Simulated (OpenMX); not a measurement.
# TaBr3 (Pm-3m) in OpenMX: notebook, part 2 of 3

OpenMX 3.8.5. Earlier steps stand in the parts before.

## (3) Atomic charges, LDA-PW92+U, collinear spin, ferromagnetic start

TaBr3.dat

```
System.CurrrentDirectory             ./
System.Name                          TaBr3
DATA.PATH                            ./DFT_DATA13
level.of.stdout                      1
level.of.fileout                     1
Species.Number                       2
<Definition.of.Atomic.Species
  Ta  Ta7.0-s3p2d2f1         Ta_CA13
  Br  Br7.0-s3p2d2           Br_CA13
Definition.of.Atomic.Species>

<Hubbard.U.values
  Ta  1s 0.0 2s 0.0 3s 0.0 1p 0.0 2p 0.0 1d 4.0 2d 0.0 1f 0.0
  Br  1s 0.0 2s 0.0 3s 0.0 1p 0.0 2p 0.0 1d 0.0 2d 0.0
Hubbard.U.values>

Atoms.Number                         4
Atoms.SpeciesAndCoordinates.Unit     FRAC
<Atoms.SpeciesAndCoordinates
    1  Ta    0.0000000000    0.0000000000    0.0000000000   6.750  6.250  off
    2  Br    0.5000000000    0.0000000000    0.0000000000   3.500  3.500  off
    3  Br    0.0000000000    0.0000000000    0.5000000000   3.500  3.500  off
    4  Br    0.0000000000    0.5000000000    0.0000000000   3.500  3.500  off
Atoms.SpeciesAndCoordinates>

Atoms.UnitVectors.Unit               Ang
<Atoms.UnitVectors
     5.3954977200    0.0000000000    0.0000000000
     0.0000000000    5.3954977200    0.0000000000
     0.0000000000    0.0000000000    5.3954977200
Atoms.UnitVectors>

scf.XcType                           LSDA-PW
scf.SpinPolarization                 on
scf.Hubbard.U                        on
scf.Hubbard.Occupation               full
scf.ElectronicTemperature            30.0
scf.energycutoff                     400.0
scf.maxIter                          120
scf.EigenvalueSolver                 band
scf.Kgrid                            4 4 4
scf.Mixing.Type                      rmm-diis
scf.Init.Mixing.Weight               0.05
scf.Min.Mixing.Weight                0.001
scf.Max.Mixing.Weight                0.3
scf.Mixing.History                   8
scf.Mixing.StartPulay                20
scf.criterion                        1.0e-7
MD.Type                              nomd
Voronoi.charge                       on
Energy.Decomposition                 on
```

Potentials or basis: OpenMX 2013 LDA set, Ta7.0-s3p2d2f1, Br7.0-s3p2d2, grid cutoff 400 Ry.

Run with:

```
$ openmx TaBr3.dat -nt 1 > TaBr3.std
```

TaBr3.out:

```text
Required cutoff energy (Ryd) for 3D-grids = 400.0000
      Used cutoff energy (Ryd) for 3D-grids = 388.8651, 388.8651, 388.8651
  Num. of grids of a-, b-, and c-axes = 64, 64, 64

  Num.Grid1.    64
  Num.Grid2.    64
  Num.Grid3.    64

  Cell_Volume =   1059.963834005117 (Bohr^3)
  GridVol     =      0.004043441139 (Bohr^3)
  Cell vectors (bohr) of the grid cell (gtv)
    gtv_a =  0.159312691606,  0.000000000000,  0.000000000000
    gtv_b =  0.000000000000,  0.159312691606,  0.000000000000
    gtv_c =  0.000000000000,  0.000000000000,  0.159312691606
    |gtv_a| =  0.159312691606
    |gtv_b| =  0.159312691606
    |gtv_c| =  0.159312691606

***********************************************************

***********************************************************
                  SCF history at MD= 1
***********************************************************

   SCF=   1  NormRD=  1.000000000000  Uele= -24.996346361974
   SCF=   2  NormRD=  1.206416680555  Uele= -25.032023792817
   SCF=   3  NormRD=  1.139655315412  Uele= -25.350856201447
   SCF=   4  NormRD=  0.524463477374  Uele= -25.553937868079
   SCF=   5  NormRD=  0.152113391475  Uele= -25.627168165854
   SCF=   6  NormRD=  0.062492600953  Uele= -25.655703326493
   SCF=   7  NormRD=  0.038105656782  Uele= -25.667681630208
   SCF=   8  NormRD=  0.025397951787  Uele= -25.673556191095
   SCF=   9  NormRD=  0.020712782096  Uele= -25.676144217844
   SCF=  10  NormRD=  0.027578807517  Uele= -25.676527816486
[... 38 lines left out ...]
   SCF=  49  NormRD=  0.000017184874  Uele= -25.767172058104
   SCF=  50  NormRD=  0.000011252598  Uele= -25.767170380610
   SCF=  51  NormRD=  0.000010704751  Uele= -25.767172311759
   SCF=  52  NormRD=  0.000011620375  Uele= -25.767168802424
   SCF=  53  NormRD=  0.000011266527  Uele= -25.767169797981
   SCF=  54  NormRD=  0.000010435931  Uele= -25.767169271179
   SCF=  55  NormRD=  0.000009417785  Uele= -25.767169842545
   SCF=  56  NormRD=  0.000003813801  Uele= -25.767170575880
   SCF=  57  NormRD=  0.000002189056  Uele= -25.767170193999
   SCF=  58  NormRD=  0.000000982230  Uele= -25.767170259655

[... 1046 lines left out ...]
  dx^2-y^2    0    -2.21780    0.45912   -0.43195    0.05256    0.00535   -0.61136   -1.72814    0.00000    0.03662    0.00000    0.00000    0.00000    0.00000
  dxy         0    -2.17030    1.42879   -1.09192    0.08870   -0.00894   -0.86991   -1.72814    0.00000    0.01114    0.00000    0.00000    0.00000    0.00000
  dxz         0    -2.17412    1.16797   -0.90199    0.07418   -0.00728   -0.79663   -1.72814    0.00000    0.01777    0.00000    0.00000    0.00000    0.00000
  dyz         0    -2.16567    0.55315   -0.44467    0.03838    0.00110   -0.61391   -1.72814    0.00000    0.02841    0.00000    0.00000    0.00000    0.00000
  d3z^2-r^2   1    -2.11114   -0.00663    0.01460   -0.00537    0.01609   -0.40170   -1.72814    0.00000    0.00000    0.00000    0.00000    0.00000    0.00000
  dx^2-y^2    1    -2.11166   -0.00679    0.01491   -0.00562    0.01594   -0.40197   -1.72814    0.00000    0.00000    0.00000    0.00000    0.00000    0.00000
  dxy         1    -2.12192    0.02437   -0.02097    0.00388    0.01598   -0.41704   -1.72814    0.00000    0.00000    0.00000    0.00000    0.00000    0.00000
  dxz         1    -2.12071    0.01528   -0.01238    0.00209    0.01591   -0.41348   -1.72814    0.00000    0.00000    0.00000    0.00000    0.00000    0.00000
  dyz         1    -2.12081    0.00086    0.00095   -0.00060    0.01592   -0.40980   -1.72814    0.00000    0.00000    0.00000    0.00000    0.00000    0.00000
  f5z^2-3r^2  0    -2.15027    0.04568   -0.06039    0.02195    0.01551   -0.44488   -1.72814    0.00000    0.00000    0.00000    0.00000    0.00000    0.00000
  f5xz^2-xr^2 0    -2.14132    0.02825   -0.03328    0.01057    0.01591   -0.43464   -1.72814    0.00000    0.00000    0.00000    0.00000    0.00000    0.00000
  f5yz^2-yr^2 0    -2.14155    0.02773   -0.03306    0.01056    0.01572   -0.43436   -1.72814    0.00000    0.00000    0.00000    0.00000    0.00000    0.00000
  fzx^2-zy^2  0    -2.13692    0.01963   -0.01925    0.00447    0.01595   -0.42957   -1.72814    0.00000    0.00000    0.00000    0.00000    0.00000    0.00000
  fxyz        0    -2.12773    0.00000    0.00000   -0.00000    0.01590   -0.41549   -1.72814    0.00000    0.00000    0.00000    0.00000    0.00000    0.00000
  fx^3-3*xy^2 0    -2.14456    0.03553   -0.04407    0.01502    0.01602   -0.43892   -1.72814    0.00000    0.00000    0.00000    0.00000    0.00000    0.00000
  f3yx^2-y^3  0    -2.14527    0.03729   -0.04608    0.01568    0.01591   -0.43993   -1.72814    0.00000    0.00000    0.00000    0.00000    0.00000    0.00000

    2   Br          Utot       Ukin       Una        Unl         UH1       Uxc        Ucore+UH0  Uef        Uhub       Ucs        Uzs        Uzo        Uvdw
            multiple
  s           0    -1.82789    0.90128   -2.28933    0.98391    0.01311   -0.85144   -0.58542    0.00000    0.00000    0.00000    0.00000    0.00000    0.00000
  s           1    -0.62160   -0.00011    0.00091   -0.00019   -0.00272   -0.03407   -0.58542    0.00000    0.00000    0.00000    0.00000    0.00000    0.00000
  s           2    -0.62238    0.00331   -0.00252   -0.00008   -0.00276   -0.03490   -0.58542    0.00000    0.00000    0.00000    0.00000    0.00000    0.00000
  px          0    -1.01848    0.93433   -1.11097    0.33395   -0.00494   -0.58543   -0.58542    0.00000    0.00000    0.00000    0.00000    0.00000    0.00000
  py          0    -0.97790    1.23072   -1.39023    0.45990    0.01911   -0.71198   -0.58542    0.00000    0.00000    0.00000    0.00000    0.00000    0.00000
  pz          0    -0.97379    1.19435   -1.35069    0.44562    0.01518   -0.69283   -0.58542    0.00000    0.00000    0.00000    0.00000    0.00000    0.00000
  px          1    -0.62112   -0.00372    0.00512   -0.00133   -0.00278   -0.03299   -0.58542    0.00000    0.00000    0.00000    0.00000    0.00000    0.00000
  py          1    -0.62380    0.00470   -0.00451    0.00099   -0.00266   -0.03689   -0.58542    0.00000    0.00000    0.00000    0.00000    0.00000    0.00000
  pz          1    -0.62367    0.00485   -0.00458    0.00100   -0.00268   -0.03684   -0.58542    0.00000    0.00000    0.00000    0.00000    0.00000    0.00000
  d3z^2-r^2   0    -0.62434    0.00104   -0.00181    0.00012   -0.00282   -0.03544   -0.58542    0.00000    0.00000    0.00000    0.00000    0.00000    0.00000
  dx^2-y^2    0    -0.62668    0.00260   -0.00447    0.00021   -0.00310   -0.03650   -0.58542    0.00000    0.00000    0.00000    0.00000    0.00000    0.00000
  dxy         0    -0.62739    0.01053   -0.00851    0.00087   -0.00290   -0.04195   -0.58542    0.00000    0.00000    0.00000    0.00000    0.00000    0.00000
  dxz         0    -0.62735    0.00995   -0.00816    0.00083   -0.00294   -0.04161   -0.58542    0.00000    0.00000    0.00000    0.00000    0.00000    0.00000
  dyz         0    -0.62295    0.00029   -0.00038    0.00004   -0.00274   -0.03475   -0.58542    0.00000    0.00000    0.00000    0.00000    0.00000    0.00000
[... 36 lines left out ...]
  px          1    -0.62172    0.00587   -0.00553    0.00122   -0.00036   -0.03749   -0.58542    0.00000    0.00000    0.00000    0.00000    0.00000    0.00000
  py          1    -0.62198   -0.00263    0.00149   -0.00078   -0.00051   -0.03414   -0.58542    0.00000    0.00000    0.00000    0.00000    0.00000    0.00000
  pz          1    -0.62136    0.00514   -0.00486    0.00110   -0.00041   -0.03690   -0.58542    0.00000    0.00000    0.00000    0.00000    0.00000    0.00000
  d3z^2-r^2   0    -0.62209    0.00109   -0.00183    0.00011   -0.00052   -0.03551   -0.58542    0.00000    0.00000    0.00000    0.00000    0.00000    0.00000
  dx^2-y^2    0    -0.62409    0.00283   -0.00430    0.00019   -0.00093   -0.03647   -0.58542    0.00000    0.00000    0.00000    0.00000    0.00000    0.00000
  dxy         0    -0.62508    0.01114   -0.00876    0.00092   -0.00066   -0.04228   -0.58542    0.00000    0.00000    0.00000    0.00000    0.00000    0.00000
  dxz         0    -0.62072    0.00049   -0.00051    0.00006   -0.00045   -0.03487   -0.58542    0.00000    0.00000    0.00000    0.00000    0.00000    0.00000
  dyz         0    -0.62457    0.00710   -0.00620    0.00069   -0.00070   -0.04003   -0.58542    0.00000    0.00000    0.00000    0.00000    0.00000    0.00000
  d3z^2-r^2   1    -0.62035   -0.00072    0.00050   -0.00017   -0.00046   -0.03407   -0.58542    0.00000    0.00000    0.00000    0.00000    0.00000    0.00000
  dx^2-y^2    1    -0.62300    0.00030   -0.00231    0.00021   -0.00048   -0.03530   -0.58542    0.00000    0.00000    0.00000    0.00000    0.00000    0.00000
  dxy         1    -0.62161    0.00105   -0.00123    0.00010   -0.00042   -0.03568   -0.58542    0.00000    0.00000    0.00000    0.00000    0.00000    0.00000
  dxz         1    -0.62114    0.00035   -0.00056    0.00002   -0.00045   -0.03507   -0.58542    0.00000    0.00000    0.00000    0.00000    0.00000    0.00000
  dyz         1    -0.62175    0.00086   -0.00136    0.00010   -0.00045   -0.03548   -0.58542    0.00000    0.00000    0.00000    0.00000    0.00000    0.00000

***********************************************************
       xyz-coordinates (Ang) and forces (Hartree/Bohr)
***********************************************************

<coordinates.forces
  4
    1    Ta     0.00000   0.00000   0.00000  -0.000000031363 -0.000000000578 -0.000000001023
    2    Br     2.69775   0.00000   0.00000  -0.000000000782 -0.000000000403 -0.000000000813
    3    Br     0.00000   0.00000   2.69775  -0.000000018221 -0.000000000293  0.000000000043
    4    Br     0.00000   2.69775   0.00000  -0.000000023564  0.000000000018 -0.000000000779
coordinates.forces>

***********************************************************
       Fractional coordinates of the final structure
***********************************************************

     1     Ta     0.00000000000000   0.00000000000000   0.00000000000000
     2     Br     0.50000000000000   0.00000000000000   0.00000000000000
     3     Br     0.00000000000000   0.00000000000000   0.50000000000000
     4     Br     0.00000000000000   0.50000000000000   0.00000000000000
```

Wall time 12 min (1 thread of Arm Neoverse N1, shared host); peak memory 0.95 GiB.

What came out:

| Item | Value |
| --- | --- |
| Free energy | -3018.7724 eV |
| Net moment | 2.00 μB per cell |
| Site moments | Ta +2.17; Br -0.02, -0.09, -0.06 μB |
| Mulliken charges | Ta +0.55; Br -0.19, -0.18 e |
| Voronoi charges | Ta +1.23; Br -0.44, -0.39, -0.40 e |

Levels at points of the mesh, in eV from the Fermi level:
Spin up:
```csv
k point,band 14,band 15,band 16,band 17,band 18,band 19,band 20,band 21,band 22,band 23
"(-0.38, -0.38, -0.38)",-1.96,-1.76,-1.64,-0.06,0.06,0.59,3.25,3.53,4.66,5.99
```
Spin down:
```tsv
k point	band 12	band 13	band 14	band 15	band 16	band 17	band 18	band 19	band 20	band 21
(-0.38, -0.38, -0.38)	-3.54	-3.38	-2.01	-1.74	-1.59	2.51	2.91	3.08	3.93	4.20
```

Caveat: Mulliken charges move with the basis; U acts on the first radial function of the shell alone, so its value doesn't carry over to other programs; Voronoi charges part space midway between atoms, whatever their sizes; the basis of atomic orbitals isn't converged, which shifts pressures, moduli and gaps. Spin-orbit coupling is left out, which matters for the levels of Ta.

[end of part 2 of 3]
